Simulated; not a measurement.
Computed with DFT PBE, scalar-relativistic, plane waves, PAW. All cells share a 420 eV cutoff and Γ-centred k meshes spaced at most about 0.3 Å⁻¹ (about 0.25 or finer for metals, 2π included). No spin polarisation in the final relaxations.

All energies are static (0 K, no zero-point motion).

Two relaxed structures of LaF:

1.

```yaml
crystal:
  lattice:
    - [3.59598, 0.00000, 0.00000]
    - [0.00000, 3.59598, 0.00000]
    - [0.00000, 0.00000, 3.64910]
  atoms:
    - { symbol: La, position: [0.00000, 0.00000, 0.50000] }
    - { symbol: F, position: [0.50000, 0.50000, 0.50000] }
```

2.

```yaml
crystal:
  lattice:
    - [0.00000, 2.66435, 2.66435]
    - [2.66435, 0.00000, 2.66435]
    - [2.66435, 2.66435, 0.00000]
  atoms:
    - { symbol: La, position: [0.00000, 0.00000, 0.00000] }
    - { symbol: F, position: [0.50000, 0.50000, 0.50000] }
```

**Question.** Which is lower in energy, and by how much?

**Answer.** Cell 2 is lower, by 116 meV/atom. Cell 1 has space group P4/mmm (No. 123), 23.6 Å³/atom and no gap on its mesh; cell 2 has the rock salt type, space group Fm-3m (No. 225), 18.9 Å³/atom and no gap. Counting F atoms around La (those within 1.25 times the shortest such distance or 1.15 times the sum of covalent radii), cell 1 has La 4 and cell 2 has La 6. The denser one is the lower, and pressure would at first widen the difference. In cell 1, La is surrounded by 4 F at 2.54 Å; around F lie 4 La at 2.54 Å. In cell 2, around La lie 6 F at 2.66 Å; around F lie 6 La at 2.66 Å. Both come from invented guesses. A third cell relaxed alike, in P6_3/mmc, lies 12 meV/atom below the lower of the two.

Cells relaxed within their symmetry can be saddle points.

Cost: 3 of the runs behind this (PBE cell relaxation; inputs of 2 to 4 atoms) needed 14 to 64 s of wall time each, on one thread of Intel Xeon 6975P-C (Granite Rapids). Launch command: `dft run input.yaml --threads 1 --pin off --max-ram 2560MiB --backend cpu --events-out ev --progress --plain --runs-dir out`. The hosts were shared, so the times are rough. The program was a development build.
